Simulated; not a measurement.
Input file of a DFT run on YN with the program:

```yaml
crystal:
  lattice:
    - [0.0, 2.6331344935, 2.6331344935]
    - [2.6331344935, 0.0, 2.6331344935]
    - [2.6331344935, 2.6331344935, 0.0]
  atoms:
    - { symbol: "Y", position: [0.0, 0.0, 0.0] }
    - { symbol: "N", position: [0.25, 0.25, 0.25] }
basis:
  ecutwfc: 420
  ecutrho_ratio: 4
kpoints:
  mp_grid: { grid: [12, 12, 12] }
hamiltonian:
  xc: pbesol
scf:
  occupations: { method: gaussian, width: 0.05 }
output:
  forces: true
  stress: true
  eigenvalues: true
```

Launched as:
```sh
dft run input.yaml --threads 4 --pin off --max-ram 8192MiB --backend cpu --events-out ev --progress --plain --runs-dir out
```

This is a trial structure; measured cells of the compound in the Crystallography Open Database are in space group Fm-3m (rock salt).

What the program printed, in part:

```
Pseudopotentials: kind: paw
Pseudopotential: Y, paw, valence charge 11, recommended cutoff 420 eV (normal), Y.paw
Pseudopotential: N, paw, valence charge 5, recommended cutoff 420 eV (normal), N.paw
Crystal: 2 atoms, lattice volume = 36.513 Å³
Basis set: ecut = 420 eV, 725 PW (Γ), exchange–correlation on 50×50×50 points (8 copies of the dense FFT grid, shifted against one another)
Bands: 12, of which v1, the nominal top of the filled ones, is band 8 counted from 1 (7 counted from 0)
Symmetry: 24 space group operations
Space group: F-43m (ITA 216), of the structure as read, at distance tolerance 3.3e-5 Å
k-points: 72 of 1728 (time reversal used)
Initial density: superposition of atomic densities (neutral atoms: chi_scale 0, normalization atom), corrected by the library's trained network
Initial wavefunctions: pseudopotential atomic-orbital guess
Functional: x = pbesol(κ = 0.804, μ = 0.12346), c = pbesol(β = 0.046)
```

SCF trace (energy estimate counted from the last row):
| iteration | ΔE (eV) | density residual (eV) |
| --- | --- | --- |
| 1 | -0.010 | 4.90e-2 |
| 2 | 4.5e-05 | 6.92e-4 |
| 3 | 3.4e-05 | 2.35e-5 |
| 4 | 0.000 | 4.19e-7 |
| 5 | 0.000 | 2.99e-8 |
| 6 | 0.000 | 3.11e-10 |

```
SCF 1 converged in 6 iterations: F = -4176.616136 eV  dr2 = 3.11e-10
SCF converged after 6 iterations
Free energy (F): -4176.616136 eV
E sigma→0 (E₀):  -4176.616136 eV
Fermi energy:    9.263586 eV
--- Per-component energies (eV) ---
  E_band       = -99.012321
  E_kinetic    = 435.661682
  E_local      = -809.122054  (includes V_loc(G=0)·N_el)
  E_nonlocal   = 97.223255
  E_hartree    = 263.134347
  E_xc         = -232.385326
  E_vxc        = -275.680510  (∫ρ·V_xc dr)
  E_paw        = -2895.542110  (= ΣΔE_a)
  E_vpaw       = -73.363226  (= ΣTr[D̂ρ^β])
  E_aug_tail   = 0.000092  (compensation charges beyond the density's cutoff)
  E_ewald      = -1035.762894
  E_core_change = 0.176872  (= ΣΔE_core)
  E_smearing   =  0.000000  (= −TS)
--- Forces (eV/Å), atoms counted from 1 ---
  atom   1  Y      0.00000000     0.00000000     0.00000000
  atom   2  N      0.00000000     0.00000000     0.00000000
--- Stress (GPa, compression-positive) ---
       -2.622027       0.000000       0.000000
        0.000000      -2.622027       0.000000
        0.000000       0.000000      -2.622027
  P = ⅓ Tr σ = -2.6220 GPa (-26.220 kbar)
```

In short (PBEsol): pressure -2.6 GPa, gap on the mesh 1.98 eV.

Cost: 0.98 s on 4 threads of Arm Neoverse V1, on a shared host, peak memory 0.33 GiB.

Total energies depend on the potentials used, so only differences within one code and one set of settings carry meaning.

Semilocal functionals underestimate band gaps, commonly by a third or more.
